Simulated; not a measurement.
All numbers below come from DFT PBE, scalar-relativistic, plane waves, PAW. All cells share a 420 eV cutoff and Γ-centred k meshes spaced at most about 0.3 Å⁻¹ (about 0.25 or finer for metals, 2π included). No spin polarisation.

Each guess is relaxed in cell and atoms at zero pressure, on a coarse mesh first where it starts far from rest and then on a converged one. The steps can't lower the symmetry of the start, but it can rise. Energies are static (0 K, no zero-point motion).

Two unrelaxed guesses for CaLuH5:

Guess 1.

```
Ca Lu H
1.0
     3.71731    0.00000    0.00000
     0.00000    3.71731    0.00000
     0.00000    0.00000    5.97887
Ca Lu H
1 1 5
Direct
  0.00000 0.00000 0.00000
  0.00000 0.00000 0.50000
  0.00000 0.50000 0.30213
  0.00000 0.50000 0.69787
  0.50000 0.00000 0.30213
  0.50000 0.00000 0.69787
  0.50000 0.50000 0.00000
```

Guess 2.

```
Ca Lu H
1.0
     3.67493    0.00000    0.00000
     0.00000    3.67493    0.00000
     0.00000    0.00000    5.95893
Ca Lu H
1 1 5
Direct
  0.00000 0.00000 0.50000
  0.00000 0.00000 0.00000
  0.00000 0.50000 0.31221
  0.00000 0.50000 0.68779
  0.50000 0.00000 0.31221
  0.50000 0.00000 0.68779
  0.50000 0.50000 0.00000
```

Question: Which guess leads to the lower structure, and by how much?

Answer: Guess 2 ends lower, by 10 meV/atom. Guess 1: P4/mmm at 11.8 Å³/atom → P4/mmm at 11.3 Å³/atom; Guess 2: P4/mmm at 11.5 Å³/atom → P4/mmm at 10.3 Å³/atom. Counting H atoms around Ca and Lu (those within 1.25 times the shortest such distance or 1.15 times the sum of covalent radii; a plus sign parts nearer from farther groups), the end of guess 1 has Ca 4+8, Lu 8 and the end of guess 2 has Ca 8, Lu 12. End of guess 1. Conventional cell: a = 3.437 Å, c = 6.679 Å. Around Ca lie 4 H at 2.43 Å, 8 H at 2.67 Å and 2 Lu at 3.34 Å; around Lu lie 8 H at 2.16 Å and 2 Ca at 3.34 Å; H on a site of symmetry 2mm has 2 Lu at 2.16 Å, 4 H at 2.43 Å, 3 H at 2.60–2.67 Å and 2 Ca at 2.67 Å; 1 more site not described. End of guess 2. Conventional cell: a = 3.372 Å, c = 6.316 Å. Ca has 8 H at 2.31 Å and 2 Lu at 3.16 Å; Lu has 12 H at 2.31–2.38 Å and 2 Ca at 3.16 Å; H on a site of symmetry 2mm is surrounded by 2 Lu at 2.31 Å, 6 H at 2.31–2.38 Å and 2 Ca at 2.31 Å; 1 more site not described.

Ends held by symmetry can be saddle points. For metals, differences of a few meV/atom aren't resolved. With hydrogen, zero-point motion can shift such differences by 10 meV/atom or more.
